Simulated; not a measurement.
A sheet of Ti$_{2}$C under strain

A free-standing layer, 3 atoms in a cell of 3.006 × 3.006 Å at 120° (M2X type), 2.32 Å between its outer nuclei, built from a prototype, its stability not tested in these runs. The program: PBE+D3(BJ), PAW, 420 eV, 18×18×1 mesh. It is strained by x per cent equally along both axes, atoms relaxed; y is the tensile stress along x per length. The small cell can't ripple, as a free sheet would under compression.

```
x (%) y (N/m) vacuum level over E_F (eV)
 -4.0    -9.03                        4.56
 -2.0    -4.13                        4.56
  0.0     0.00                        4.57
  2.0     3.26                        4.56
  4.0     5.64                        4.51
  7.0        ?                           ?
```

Q: Fit y = c1 x + c2 x² to the other rows, give the stiffness, and predict the missing row.

A: Least squares on the rows shown. y = 1.836 x − 0.1061 x². The stiffness C11 + C12 is 100 c1 = 184 N/m. At x = 7.0 the fit asked for gives 7.65 N/m. The run gave 7.65 N/m, the same to the digits shown. The form still works here, 38 % of the fitted range beyond its end.

In the withheld run the vacuum level lies 4.34 eV over E_F. Spin polarisation was left out, and a magnetic state may lie lower.

Wall time of the runs with 3 atoms in the input, where recorded: PBE+D3(BJ) relaxation (5 runs), 22 to 42 s each; PBE+D3(BJ) cell relaxation, 45 s. They ran on one thread of AMD EPYC 7R43 (Zen 3). Each time covers all that its run computed. The hosts were shared, and the program was a development build.
